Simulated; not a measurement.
Geometry optimisation: input, command and trajectory.

```yaml
crystal:
  lattice:
    - [0.0, 3.0740236913, 3.0740236913]
    - [3.0740236913, 0.0, 3.0740236913]
    - [3.0740236913, 3.0740236913, 0.0]
  atoms:
    - { symbol: Ir, position: [0.5, 0.5, 0.5], spin: 0.27 }
    - { symbol: Ir, position: [0.25, 0.25, 0.25], spin: 0.36 }
    - { symbol: Ir, position: [0.75, 0.75, 0.75], spin: 0.36 }
    - { symbol: F, position: [0.0, 0.0, 0.0] }
basis:
  ecutwfc: 420
kpoints:
  mp_grid: { grid: [6, 6, 6] }
hamiltonian:
  xc: pbe
scf:
  occupations: { method: gaussian, width: 0.1 }
  lower_state_search: "off"
output:
  forces: true
  stress: true
  eigenvalues: true
  populations: true
magnetization:
  spin_polarized: true
relax:
  adjacent_minimum: "off"
  f_tol: 0.04
  max_steps: 70
  cell: { stress_tol: 0.4 }
```

```bash
dft run input.yaml --threads 1 --pin off --max-ram 2560MiB --backend cpu --events-out ev --progress --plain --runs-dir out
```

Method: DFT PBE, scalar-relativistic, plane waves, PAW.

Of 5 frames 5 are shown, positions in Å and forces in eV/Å; the SCF threshold varies from step to step. Steps run on the plane waves of an earlier cell, with a Pulay correction in the pressure. The basis is chosen afresh for the last frame, the zero of the energies, and at times for earlier ones too; energy and pressure step there, also at an unchanged geometry. The mark taken_back stands on steps that the optimiser undid.

```xyz
4
Lattice="0.0000 3.0740 3.0740 3.0740 0.0000 3.0740 3.0740 3.0740 0.0000" Properties=species:S:1:pos:R:3:forces:R:3 pbc="T T T" step=1 free_energy_over_end_meV_per_atom=27.97 pressure_GPa=-11.61
Ir    3.0740    3.0740    3.0740    0.0000    0.0000    0.0000
Ir    1.5370    1.5370    1.5370    0.0000    0.0000    0.0000
Ir    4.6110    4.6110    4.6110    0.0000    0.0000    0.0000
F     0.0000    0.0000    0.0000    0.0000    0.0000    0.0000
4
Lattice="0.0000 2.9284 2.9284 2.9284 0.0000 2.9284 2.9284 2.9284 0.0000" Properties=species:S:1:pos:R:3:forces:R:3 pbc="T T T" step=2 free_energy_over_end_meV_per_atom=103.06 pressure_GPa=30.44 taken_back
Ir    2.9284    2.9284    2.9284    0.0000    0.0000    0.0000
Ir    1.4642    1.4642    1.4642    0.0000    0.0000    0.0000
Ir    4.3926    4.3926    4.3926    0.0000    0.0000    0.0000
F     0.0000    0.0000    0.0000    0.0000    0.0000    0.0000
4
Lattice="0.0000 3.0309 3.0309 3.0309 0.0000 3.0309 3.0309 3.0309 0.0000" Properties=species:S:1:pos:R:3:forces:R:3 pbc="T T T" step=3 free_energy_over_end_meV_per_atom=0.35 pressure_GPa=-2.53
Ir    3.0309    3.0309    3.0309    0.0000    0.0000    0.0000
Ir    1.5155    1.5155    1.5155    0.0000    0.0000    0.0000
Ir    4.5464    4.5464    4.5464    0.0000    0.0000    0.0000
F     0.0000    0.0000    0.0000    0.0000    0.0000    0.0000
4
Lattice="0.0000 3.0208 3.0208 3.0208 0.0000 3.0208 3.0208 3.0208 0.0000" Properties=species:S:1:pos:R:3:forces:R:3 pbc="T T T" step=4 free_energy_over_end_meV_per_atom=-0.99 pressure_GPa=0.02
Ir    3.0208    3.0208    3.0208    0.0000    0.0000    0.0000
Ir    1.5104    1.5104    1.5104    0.0000    0.0000    0.0000
Ir    4.5311    4.5311    4.5311    0.0000    0.0000    0.0000
F     0.0000    0.0000    0.0000    0.0000    0.0000    0.0000
4
Lattice="0.0000 3.0208 3.0208 3.0208 0.0000 3.0208 3.0208 3.0208 0.0000" Properties=species:S:1:pos:R:3:forces:R:3 pbc="T T T" step=5 free_energy_over_end_meV_per_atom=0.00 pressure_GPa=-0.07
Ir    3.0208    3.0208    3.0208    0.0000    0.0000    0.0000
Ir    1.5104    1.5104    1.5104    0.0000    0.0000    0.0000
Ir    4.5311    4.5311    4.5311    0.0000    0.0000    0.0000
F     0.0000    0.0000    0.0000    0.0000    0.0000    0.0000
```

The start puts this composition into another compound's structure type, which needn't suit it. At the end the space group is Fm-3m (tolerance 0.05 Å).

Time: 31 s on 1 thread of Arm Neoverse V1 (shared host), peak memory 0.35 GiB.

The k mesh is coarse. Spin-orbit coupling is left out, which matters for the bands of heavy elements.